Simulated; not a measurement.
A relaxation computed with an electronic-structure code, from input to last step.

```yaml
crystal:
  lattice:
    - [6.3464549551, 0.0, 0.0]
    - [-3.1732274776, 5.4961912151, 0.0]
    - [0.0, 0.0, 4.7773968539]
  atoms:
    - { symbol: Bi, position: [0.0, 0.0, 0.698889443] }
    - { symbol: Br, position: [0.1970441064, 0.0, 0.25] }
    - { symbol: Br, position: [0.0, 0.1970441064, 0.25] }
    - { symbol: Br, position: [0.8029558936, 0.8029558936, 0.25] }
basis:
  ecutwfc: 420
kpoints:
  mp_grid: { grid: [3, 3, 4] }
hamiltonian:
  xc: pbe
scf:
  occupations: { method: gaussian, width: 0.1 }
  lower_state_search: "off"
output:
  forces: true
  stress: true
  eigenvalues: true
relax:
  adjacent_minimum: "off"
  f_tol: 0.04
  max_steps: 70
  cell: { stress_tol: 0.4 }
```

```bash
dft run input.yaml --threads 1 --pin off --max-ram 2560MiB --backend cpu --events-out ev --progress --plain --runs-dir out
```

The calculation used DFT PBE, scalar-relativistic, plane waves, PAW.

Of 14 frames 10 are shown, positions in Å and forces in eV/Å; the SCF threshold varies from step to step. Steps run on the plane waves of an earlier cell, with a Pulay correction in the pressure. The basis is chosen afresh for the last frame, the zero of the energies, and at times for earlier ones too; energy and pressure step there, also at an unchanged geometry. Here that happened at step 14 (-3 meV/atom, 0.1 GPa); the frames before carry an error of that size.

```xyz
4
Lattice="6.3465 0.0000 0.0000 -3.1732 5.4962 0.0000 0.0000 0.0000 4.7774" Properties=species:S:1:pos:R:3:forces:R:3 pbc="T T T" step=1 free_energy_over_end_meV_per_atom=4017.81 pressure_GPa=32.69
Bi    0.0000    0.0000    3.3389    0.0000    0.0000    7.3077
Br    1.2505    0.0000    1.1943   20.7979    0.0000   -2.4359
Br   -0.6253    1.0830    1.1943  -10.3990   18.0115   -2.4359
Br    2.5480    4.4132    1.1943  -10.3990  -18.0115   -2.4359
4
Lattice="6.4155 0.0000 0.0000 -3.2077 5.5559 0.0000 0.0000 0.0000 4.8426" Properties=species:S:1:pos:R:3:forces:R:3 pbc="T T T" step=2 free_energy_over_end_meV_per_atom=1690.12 pressure_GPa=13.01
Bi    0.0000    0.0000    3.4700    0.0000    0.0000    1.3042
Br    1.4592    0.0000    1.1821    8.5374    0.0000   -0.4347
Br   -0.7296    1.2637    1.1821   -4.2687    7.3936   -0.4347
Br    2.4781    4.2923    1.1821   -4.2687   -7.3936   -0.4347
4
Lattice="6.9361 0.0000 0.0000 -3.4680 6.0068 0.0000 0.0000 0.0000 4.5403" Properties=species:S:1:pos:R:3:forces:R:3 pbc="T T T" step=4 free_energy_over_end_meV_per_atom=286.12 pressure_GPa=1.15
Bi    0.0000    0.0000    3.2782    0.0000    0.0000   -0.2081
Br    1.8619    0.0000    1.1001    1.6031    0.0000    0.0694
Br   -0.9309    1.6124    1.1001   -0.8016    1.3884    0.0694
Br    2.5371    4.3944    1.1001   -0.8016   -1.3884    0.0694
4
Lattice="7.0520 0.0000 0.0000 -3.5260 6.1072 0.0000 0.0000 0.0000 4.3097" Properties=species:S:1:pos:R:3:forces:R:3 pbc="T T T" step=5 free_energy_over_end_meV_per_atom=101.68 pressure_GPa=-0.11
Bi    0.0000    0.0000    3.1082    0.0000    0.0000   -0.1705
Br    2.0103    0.0000    1.0454    0.6125    0.0000    0.0568
Br   -1.0051    1.7409    1.0454   -0.3063    0.5305    0.0568
Br    2.5209    4.3663    1.0454   -0.3063   -0.5305    0.0568
4
Lattice="7.1542 0.0000 0.0000 -3.5771 6.1957 0.0000 0.0000 0.0000 3.8813" Properties=species:S:1:pos:R:3:forces:R:3 pbc="T T T" step=7 free_energy_over_end_meV_per_atom=3.35 pressure_GPa=-0.19
Bi    0.0000    0.0000    2.7856    0.0000    0.0000   -0.0320
Br    2.2009    0.0000    0.9460   -0.1041    0.0000    0.0106
Br   -1.1004    1.9060    0.9460    0.0521   -0.0902    0.0106
Br    2.4767    4.2897    0.9460    0.0521    0.0902    0.0106
4
Lattice="7.1663 0.0000 0.0000 -3.5832 6.2062 0.0000 0.0000 0.0000 3.8900" Properties=species:S:1:pos:R:3:forces:R:3 pbc="T T T" step=8 free_energy_over_end_meV_per_atom=2.88 pressure_GPa=-0.12
Bi    0.0000    0.0000    2.7918    0.0000    0.0000   -0.0278
Br    2.1925    0.0000    0.9481   -0.0575    0.0000    0.0093
Br   -1.0962    1.8988    0.9481    0.0288   -0.0498    0.0093
Br    2.4869    4.3075    0.9481    0.0288    0.0498    0.0093
4
Lattice="7.2175 0.0000 0.0000 -3.6087 6.2505 0.0000 0.0000 0.0000 3.8839" Properties=species:S:1:pos:R:3:forces:R:3 pbc="T T T" step=10 free_energy_over_end_meV_per_atom=2.52 pressure_GPa=0.04
Bi    0.0000    0.0000    2.7858    0.0000    0.0000   -0.0114
Br    2.1854    0.0000    0.9472    0.0089    0.0000    0.0038
Br   -1.0927    1.8926    0.9472   -0.0045    0.0077    0.0038
Br    2.5160    4.3579    0.9472   -0.0045   -0.0077    0.0038
4
Lattice="7.2284 0.0000 0.0000 -3.6142 6.2599 0.0000 0.0000 0.0000 3.8832" Properties=species:S:1:pos:R:3:forces:R:3 pbc="T T T" step=11 free_energy_over_end_meV_per_atom=2.52 pressure_GPa=0.01
Bi    0.0000    0.0000    2.7844    0.0000    0.0000   -0.0121
Br    2.1865    0.0000    0.9473    0.0036    0.0000    0.0040
Br   -1.0933    1.8936    0.9473   -0.0018    0.0031    0.0040
Br    2.5209    4.3664    0.9473   -0.0018   -0.0031    0.0040
4
Lattice="7.2340 0.0000 0.0000 -3.6170 6.2649 0.0000 0.0000 0.0000 3.8848" Properties=species:S:1:pos:R:3:forces:R:3 pbc="T T T" step=13 free_energy_over_end_meV_per_atom=2.52 pressure_GPa=-0.02
Bi    0.0000    0.0000    2.7822    0.0000    0.0000   -0.0147
Br    2.1877    0.0000    0.9488   -0.0050    0.0000    0.0049
Br   -1.0938    1.8946    0.9488    0.0025   -0.0043    0.0049
Br    2.5232    4.3703    0.9488    0.0025    0.0043    0.0049
4
Lattice="7.2340 0.0000 0.0000 -3.6170 6.2649 0.0000 0.0000 0.0000 3.8848" Properties=species:S:1:pos:R:3:forces:R:3 pbc="T T T" step=14 free_energy_over_end_meV_per_atom=0.00 pressure_GPa=0.09
Bi    0.0000    0.0000    2.7822    0.0000    0.0000   -0.0152
Br    2.1877    0.0000    0.9488   -0.0058    0.0000    0.0051
Br   -1.0938    1.8946    0.9488    0.0029   -0.0050    0.0051
Br    2.5232    4.3703    0.9488    0.0029    0.0050    0.0051
```

The start is a random arrangement. At the end the space group is P31m (tolerance 0.05 Å).

Time: 46 s on 1 thread of Arm Neoverse V2, with other jobs on the host, peak memory 0.36 GiB.

The k mesh is coarse. Spin–orbit coupling is left out, which can shift energies with elements as heavy as these. The cell holds chains, and where no dispersion correction was added their binding is poorly described.